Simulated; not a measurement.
# CoN, rocksalt type: two electronic states of one cell, part 2 of 2

Aim: solve CoN, rocksalt type (a borrowed structure type, volume estimated) from each of its saved states, at one geometry and mesh, and see which is lowest and how they differ.

DFT, PBE, with U_eff = 6.87 eV on Co d, plane waves, PAW.

### 4 State B: the run

The input, input.yaml:

```yaml
crystal:
  lattice:
    - [4.1660591, 2.08302955, 2.08302955]
    - [2.08302955, 4.1660591, 2.08302955]
    - [2.08302955, 2.08302955, 4.1660591]
  atoms:
    - { symbol: Co, position: [0.0, 0.0, 0.0], spin: 4.0 }
    - { symbol: Co, position: [0.5, 0.5, 0.5], spin: -4.0 }
    - { symbol: "N", position: [0.25, 0.25, 0.25] }
    - { symbol: "N", position: [0.75, 0.75, 0.75] }
kpoints:
  mp_grid: { grid: [7, 7, 7], shift: [0, 0, 0] }
magnetization:
  spin_polarized: true
scf:
  occupations: { method: fermi_dirac, width: 0.0894 }
  lower_state_search: "off"
  max_iter: 200
hamiltonian:
  pseudopotentials: { kind: paw }
  xc: pbe
  hubbard:
    projectors: all-electron-ortho-atomic
    sites: [{ species: Co, l: d, u_eff: 6.87 }]
basis:
  ecutwfc: 420
  fft_grid_basis: typed
output:
  forces: true
  stress: true
  eigenvalues: true
  bader: true
  populations: true
  elf: true
  write_potential: true
  volumetric_format: npy
  dos:
    e_range: [-12, 8]
    de: 0.05
    projected: { site_lists: { Co: [Co], "N": ["N"] } }
checkpoint:
  read: saved_state
```

Log:

```text
Warning: checkpoint.read: basis.xc_grid differs: saved 1, current 2 (points along each axis for each point of the dense box; where the key is left out runs that use forces, runs that use the stress, dielectric runs by a finite field, finite-displacement phonons, runs of phonons.displacement_patterns under a GGA or a meta-GGA, phonons by method: dfpt, dielectric runs by the response, runs on support functions, runs on PAW files under a meta-GGA or a hybrid on one, runs at kind: all_electron or under a hybrid on a GGA, runs under a text's formulas of a gradient, and runs on PAW files that evaluate rPW86 or Becke's exchange or LYP's correlation can take a finer level, which can go by the root key accuracy; a number is taken as typed: the saved number, typed, holds this deck to the state's level, where the deck is accepted there); the SCF iterates at this deck's level from the saved density; a trajectory continued from that state goes on on another energy surface; basis.xc_grid: 1, typed and accepted, keeps it on the saved one
Warning: RAYON_NUM_THREADS=1 ignored (pool sized by the plan → 1); use --threads N
Co: projections on atomic orbitals take those of the free atom [Ne] 3s2 3p6 3d7 4s2, of charge +0.00 (hamiltonian.pseudopotentials.projection_atoms); the dataset's partial waves leave at most 1.4e-6 of an orbital's norm unspanned inside its sphere
N: projections on atomic orbitals take those of the free atom [He] 2s2 2p3, of charge +0.00 (hamiltonian.pseudopotentials.projection_atoms); the dataset's partial waves leave at most 9.3e-9 of an orbital's norm unspanned inside its sphere
Engine: dft, aarch64-unknown-linux-gnu
Pseudopotentials: kind: paw
Pseudopotential: Co, paw, valence charge 17, recommended cutoff 420 eV (normal), Co.paw
Pseudopotential: N, paw, valence charge 5, recommended cutoff 420 eV (normal), N.paw
Functional definition: PBE
  parameter kappa = 0.804
  parameter beta = 0.06672455060314922
  exchange = pbe_x(kappa = kappa, mu = beta*pi^2/3)
  correlation = pbe_c(beta = beta)
Crystal: 4 atoms, lattice volume = 36.153 Å³
Basis set: ecut = 420 eV, 683 PW (Γ), exchange–correlation on 72×72×72 points (8 copies of the dense FFT grid, shifted against one another)
Bands: 32, of which v1, the nominal top of the filled ones, is band 22 counted from 1 (21 counted from 0)
Symmetry: 12 space group operations
Space group: R-3m (ITA 166), of the structure as read, at distance tolerance 3.3e-5 Å
Magnetic group: BNS 166.102 (UNI 1332), of the structure as read, at distance tolerance 3.3e-5 Å
k-points: 44 of 343
Non-local potential: Co, projectors of the file, l = 0: 3, l = 1: 2, l = 2: 3, l = 3: 1
Non-local potential: N, projectors of the file, l = 0: 2, l = 1: 2, l = 2: 1
PAW form: soft (Blöchl's): semilocal exchange-correlation on the pseudo side does not see the compensation charge
PAW one-centre angular grid: Co, 590 points (default); XC on 64 Gauss nodes
PAW one-centre angular grid: N, 110 points (default); XC on 64 Gauss nodes
Initial density: read from a saved state, or passed on in memory by an earlier SCF of this step, an earlier step, the calling program or the single point that the run made first
Starting moments: Σ|m| = 8 μB on 2 of 4 sites; this step starts from the density that it was given
Initial wavefunctions: pseudopotential atomic-orbital guess
Functional: x = pbe(κ = 0.804, μ = 0.2195149727645171), c = pbe(β = 0.06672455060314922)
the translation (0.5, 0.5, 0.5) carries every atom to within crystal.symmetry.tolerance of an atom of its element with the starting moment reversed, but both spin channels are solved: the run starts from a saved state that isn't shown to keep it, or this solve from the single point that its walk made first
iter 1 solved again at ethr=5.60e-5 eV; its pass at ethr=3.10e-3 eV (dr2=2.46e-2 eV) is discarded
SCF iter   1: F=—  HF=-11010.455424 eV  |F-HF|=—  |Δ(HF+E_count)|=         —  Δρ=2.38e-2 (↑2.38e-2 ↓2.38e-2)  dr2=2.46e-2  dr2_m=1.01e-1  M=-0.000 μB ∫|m|=5.058 μB  β_m=1.00  ethr=5.60e-5  ⟨swp⟩=2.1  Hψ=14099  notcnv=0
preconditioner: auto → Kerker (q_TF=auto, 2.819 Å⁻¹)  [metal: Δε(μ)=0.004 eV  Ē_g=14.184 eV  σ=0.089 eV  W_gap=0.01  n_scr=16 (ndim 8)  ℏωp=32.7 eV  f_vac=0.002  D(μ)=3.65/eV (n_scr^D=48)]
spin=Collinear: Kerker preconditioning applied to the charge; magnetization (m = ρ↑ − ρ↓) channel mixes plain (no charge-response kernel on spin).
SCF iter   2: F=—  HF=-11010.982926 eV  |F-HF|=—  |Δ(HF+E_count)|=   5.28e-1  Δρ=1.16e-2 (↑1.16e-2 ↓1.16e-2)  dr2=1.11e-2  dr2_m=4.49e-4  M=0.000 μB ∫|m|=5.054 μB  β_m=1.00  ethr=5.59e-5  ⟨swp⟩=2.0  Hψ=5197  notcnv=0
SCF iter   3: F=—  HF=-11011.172671 eV  |F-HF|=—  |Δ(HF+E_count)|=   1.90e-1  Δρ=2.94e-3 (↑2.94e-3 ↓2.94e-3)  dr2=1.22e-3  dr2_m=2.79e-5  M=0.000 μB ∫|m|=5.054 μB  β_m=1.00  ethr=2.53e-5  ⟨swp⟩=2.0  Hψ=4928  notcnv=0
SCF iter   4: F=—  HF=-11011.185451 eV  |F-HF|=—  |Δ(HF+E_count)|=   1.28e-2  Δρ=4.02e-4 (↑4.02e-4 ↓4.02e-4)  dr2=1.49e-4  dr2_m=1.58e-6  M=0.000 μB ∫|m|=5.056 μB  β_m=1.00  ethr=2.77e-6  ⟨swp⟩=2.0  Hψ=4784  notcnv=0
SCF iter   5: F=—  HF=-11011.185535 eV  |F-HF|=—  |Δ(HF+E_count)|=   8.43e-5  Δρ=2.03e-4 (↑2.03e-4 ↓2.03e-4)  dr2=3.97e-5  dr2_m=1.76e-7  M=0.000 μB ∫|m|=5.056 μB  β_m=0.30  ethr=3.40e-7  ⟨swp⟩=2.9  Hψ=4146  notcnv=0
Mixer restart at iter 5: flushing history
spin-set hold released at iteration 5 (site moments contracting): the magnetisation degrees of freedom join the quasi-Newton model from the next iteration; the mixer history was flushed
SCF iter   6: F=—  HF=-11011.185551 eV  |F-HF|=—  |Δ(HF+E_count)|=   1.57e-5  Δρ=1.60e-4 (↑1.60e-4 ↓1.60e-4)  dr2=2.52e-5  dr2_m=5.23e-8  M=0.000 μB ∫|m|=5.056 μB  β_m=0.65  ethr=9.01e-8  ⟨swp⟩=1.0  Hψ=2816  notcnv=0
SCF iter   7: F=—  HF=-11011.185570 eV  |F-HF|=—  |Δ(HF+E_count)|=   1.92e-5  Δρ=4.88e-5 (↑4.88e-5 ↓4.88e-5)  dr2=2.07e-6  dr2_m=8.58e-8  M=0.000 μB ∫|m|=5.055 μB  β_m=0.65  ethr=5.73e-8  ⟨swp⟩=2.0  Hψ=3940  notcnv=0
SCF iter   8: F=—  HF=-11011.185571 eV  |F-HF|=—  |Δ(HF+E_count)|=   8.19e-7  Δρ=4.20e-5 (↑4.20e-5 ↓4.20e-5)  dr2=1.43e-6  dr2_m=6.16e-8  M=0.000 μB ∫|m|=5.055 μB  β_m=0.70  ethr=4.71e-9  ⟨swp⟩=2.2  Hψ=4486  notcnv=0
SCF iter   9: F=—  HF=-11011.185571 eV  |F-HF|=—  |Δ(HF+E_count)|=   6.04e-9  Δρ=1.29e-5 (↑1.29e-5 ↓1.29e-5)  dr2=1.22e-7  dr2_m=1.11e-8  M=0.000 μB ∫|m|=5.055 μB  β_m=0.84  ethr=3.25e-9  ⟨swp⟩=1.1  Hψ=2872  notcnv=0
SCF iter  10: F=-11011.185571 eV  HF=-11011.185571 eV  |F-HF|=3.95e-9  |Δ(HF+E_count)|=   2.98e-8  Δρ=3.13e-6 (↑3.13e-6 ↓3.10e-6)  dr2=3.54e-9  dr2_m=1.29e-9  M=0.000 μB ∫|m|=5.055 μB  ethr=2.27e-10  ⟨swp⟩=7.0  Hψ=13981  notcnv=0
SCF 1 converged in 10 iterations: F = -11011.185571 eV  dr2 = 3.54e-9
SCF converged after 10 iterations
Magnetization: 0.0000 μB (22.0000 up, 22.0000 down)
Absolute magnetization: 5.0503 μB (∫|ρ↑−ρ↓|, with the PAW one-centre terms)
Spin contamination: 2.6669 ħ² per cell (⟨S²⟩ above its minimum at these occupations)
Per-site moments (μB) at R_I (Å): [(2.3440781120772067, 0.859249689375), (-2.3440780420020797, 0.859249689375), (1.9456480425887418e-8, 0.859249689375), (1.9456480527238043e-8, 0.859249689375)]
Free energy (F): -11011.185571 eV
Harris-Foulkes:  -11011.185571 eV  (|F-HF|=3.95e-9)
Internal energy: -11011.091851 eV  (E = F + TS)
E sigma→0 (E₀):  -11011.138711 eV
Entropy (-TS):   -0.093720 eV (-23.430 meV/atom)
Fermi energy:    14.555962 eV
--- Per-component energies (eV) ---
  E_band       = -598.017092
  E_kinetic    = 1149.281199
  E_local      = -6537.177135  (includes V_loc(G=0)·N_el)
  E_nonlocal   = 1014.411981
  E_hartree    = 2693.207194
  E_xc         = -432.648973
  E_vxc        = -555.757387  (∫ρ·V_xc dr)
  E_hubbard    = 3.821324  (on-site DFT+U / exact-exchange correction)
  E_vhub       = -42.217276  (the Hubbard potential's part of the band-sum identity)
  E_paw        = -3285.648363  (= ΣΔE_a)
  E_vpaw       = -1012.975619  (= ΣTr[D̂ρ^β])
  E_aug_tail   = 0.000449  (compensation charges beyond the density's cutoff)
  E_ewald      = -5616.339527
  E_smearing   = -0.093720  (= −TS)
  E_closure    = 0.000000  (closes the sum)
  Σ components = -11011.185571   (vs F -11011.185571, Δ=0.00e0)
--- Forces (eV/Å), atoms counted from 1 ---
  atom   1  Co    -0.00000000    -0.00000000    -0.00000000
  atom   2  Co     0.00000000     0.00000000     0.00000000
  atom   3  N      0.00000005     0.00000005     0.00000005
  atom   4  N     -0.00000005    -0.00000005    -0.00000005
  max |Σ_I F_I| component: 0.00e0 eV/Å
--- Stress (GPa, compression-positive) ---
       19.845893      -0.071293      -0.071293
       -0.071293      19.845893      -0.071293
       -0.071293      -0.071293      19.845893
  P = ⅓ Tr σ = 19.8459 GPa (198.459 kbar)
--- Band table (eV; the first three rows and the last of 88) ---
  k-point 0 ↑: bands = ["-81.9519", "-78.9691", "-45.6134", "-44.9961", "-44.9961", "-42.4483", "-42.2017", "-42.2017", "-1.5767", "0.9891", "6.2058", "7.7771", "7.7771", "9.1682", "9.1682", "9.8584", "10.8790", "10.8790", "13.7513", "13.7513", "14.5162", "14.5162", "14.5718", "18.1505", "19.3586", "19.3586", "20.7402", "22.0540", "28.4365", "28.9405", "28.9405", "32.0908"]
  k-point 1 ↑: bands = ["-81.9514", "-78.9686", "-45.6126", "-45.0034", "-44.9980", "-42.4473", "-42.2100", "-42.2038", "-1.2475", "0.9647", "6.4821", "7.7843", "7.8946", "8.9659", "9.1191", "9.9869", "10.7135", "10.8537", "12.5637", "13.5774", "13.9491", "14.7135", "15.0194", "18.1867", "18.8440", "19.1600", "21.8162", "23.3339", "27.3896", "28.4282", "29.7488", "29.9490"]
  k-point 2 ↑: bands = ["-81.9503", "-78.9670", "-45.6105", "-45.0195", "-45.0021", "-42.4450", "-42.2285", "-42.2084", "-0.4009", "0.9763", "6.9522", "7.8190", "8.0691", "8.2876", "9.1883", "9.9985", "10.3585", "10.6911", "11.8308", "13.0149", "13.4561", "14.4923", "14.8845", "18.3024", "18.8207", "18.8254", "23.6538", "24.7753", "26.6083", "27.5600", "28.0376", "29.5793"]
  k-point 43 ↓: bands = ["-81.9517", "-78.9684", "-45.6122", "-45.0035", "-44.9980", "-42.4474", "-42.2099", "-42.2038", "-0.4028", "-0.2158", "7.0901", "7.5500", "7.9369", "9.0575", "9.2289", "10.4031", "10.7100", "11.2564", "11.7678", "13.0835", "13.6198", "14.5714", "15.2389", "18.2415", "18.5991", "19.1157", "23.6054", "23.6626", "27.6521", "28.1203", "29.2588", "29.5757"]
Occupation matrices written to <dir>
--- Löwdin populations: 4 sites ---
  site symbol       q [e]    m [muB]
     0     Co     15.8189     2.4353
     1     Co     15.8189    -2.4353
     2      N      6.0702     0.0000
     3      N      6.0702     0.0000
  spilling = 0.005040 (of n_electrons = 44.000000)
--- Bader charges: 4 sites ---
  site symbol  charge [e]  shift [e]    m [muB]
     0     Co      1.2388     0.0031     2.4515
     1     Co      1.2388     0.0031    -2.4515
     2      N     -1.2388     0.0031     0.0000
     3      N     -1.2388     0.0031     0.0000
  estimated error of the sums over rays = 4.2e-4 e
```

Wall time 35 s (1 thread of an Arm CPU, shared host); peak memory 0.43 GiB.

### 5 State B: levels and charges

Counts of states in windows (eV from the Fermi level; tetrahedra), total and projected:

```
from    to  total    up  down  Co d   N p
-8.0  -7.0   2.68  1.34  1.34  1.95  0.60
-7.0  -6.0   4.62  2.31  2.31  3.48  1.00
-6.0  -5.0   3.41  1.70  1.70  2.77  0.50
-5.0  -4.0   2.77  1.39  1.39  1.96  0.67
-4.0  -3.0   2.43  1.22  1.22  1.57  0.75
-3.0  -2.0   2.07  1.04  1.04  0.75  1.16
-2.0  -1.0   3.53  1.76  1.76  1.14  2.17
-1.0   0.0   2.32  1.16  1.16  0.58  1.58
 0.0   1.0   2.12  1.06  1.06  0.50  1.54
 1.0   2.0   0.00  0.00  0.00  0.00  0.00
 2.0   3.0   0.00  0.00  0.00  0.00  0.00
 3.0   4.0   2.34  1.17  1.17  2.12  0.13
 4.0   5.0   3.66  1.83  1.83  2.68  0.78
```

By element, from the tables in the log (a charge is positive for electrons lost): Löwdin charges also hold the electrons that the projection spills.

```csv
element,atoms,Bader charge (e),Bader volume (Å³),Löwdin charge (e),"Bader moment, size (μB)"
Co,2,+1.24,8.1,+1.18,2.45
N,2,-1.24,9.9,-1.07,0.00
```

The Löwdin projection spills 0.5 % of the electrons and depends on the orbitals chosen; where it disagrees with Bader's partition, neither is an observable.

Eigenvalues of the corrected shells' occupation matrices:

```csv
atom,shell,spin,eigenvalues
Co1,d,up,0.93 0.93 0.99 0.99 1.00
Co1,d,down,0.06 0.20 0.20 0.98 0.98
Co2,d,up,0.06 0.20 0.20 0.98 0.98
Co2,d,down,0.93 0.93 0.99 0.99 1.00
```

The main site moments: Co1 up, Co2 down.

### 6 Comparison

The summary covers parts 1 to 2.

```
state  free energy (meV/atom)  largest site moment (μB)  size of the net moment (μB/cell)    gap (eV)  pressure (GPa)  largest force (eV/Å)  SCF cycles
    A                     0.0                      2.33                              4.00  half-metal            16.8                  0.08          11
    B                   230.2                      2.34                              0.00       metal            19.8                  0.00          10
```

**Reading.** State A lies lowest, 230.2 meV per atom under state B. They differ in kind: A is a half-metal, B is a metal. At the same volume their pressures differ by 3.0 GPa. Every run converged, so convergence alone does not show that a state is the lowest.

Keep in mind: the k mesh is coarse for a cell without a gap.
